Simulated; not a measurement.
## BN and its competing phases

Theory: DFT PBE, scalar-relativistic, plane waves, PAW. All cells share a 420 eV cutoff and Γ-centred k meshes spaced at most about 0.3 Å⁻¹ (2π included). No spin polarisation.

Formation energies are uncorrected and refer to the elements' standard structures at the same level (N₂ as a molecule).

Temperature and zero-point effects are left out. Weakly bound directions are ill-defined at this level, which has no dispersion term (P6_3/mmc), and this can change margins and order among such cells.

The competitors are the elements and 2 reference phases of this chemical system (from databases or known types: B13N2, BN), relaxed at the same level; other known phases may be missing.

The candidate was reached from: 4-connected net, two elements alternating.

```cif
data_structure
_symmetry_space_group_name_H-M 'P6_3mc'
_symmetry_Int_Tables_number 186
_cell_length_a 2.5586
_cell_length_b 2.5586
_cell_length_c 8.4092
_cell_angle_alpha 90.000
_cell_angle_beta 90.000
_cell_angle_gamma 120.000
_cell_volume 47.67
loop_
_atom_site_label
_atom_site_type_symbol
_atom_site_symmetry_multiplicity
_atom_site_Wyckoff_symbol
_atom_site_fract_x
_atom_site_fract_y
_atom_site_fract_z
_atom_site_occupancy
B1 B 2 a 0.00000 0.00000 0.09337 1
B2 B 2 b 0.33333 0.66667 0.34406 1
N1 N 2 a 0.00000 0.00000 0.40675 1
N2 N 2 b 0.33333 0.66667 0.15582 1
```

Question: Is it stable, and against what?

Answer: Not the lowest form: another structure of the same formula lies lower. Its formation energy is -1.167 eV/atom. The lowest competing phase at this composition is this:

```json
{"phase": "BN", "space group": "P6_3/mmc (No. 194)", "source": "Materials Project", "share of atoms": "1.0000", "ΔE_f (eV/atom)": "-1.252"}
```

The candidate lies 85 meV/atom above this phase (84 meV/atom from unrounded values). The candidate matches no cell in the subsets of the Crystallography Open Database and the Materials Project at hand. It is metastable at best. Checks: no imaginary mode at Γ (other wave vectors untested).
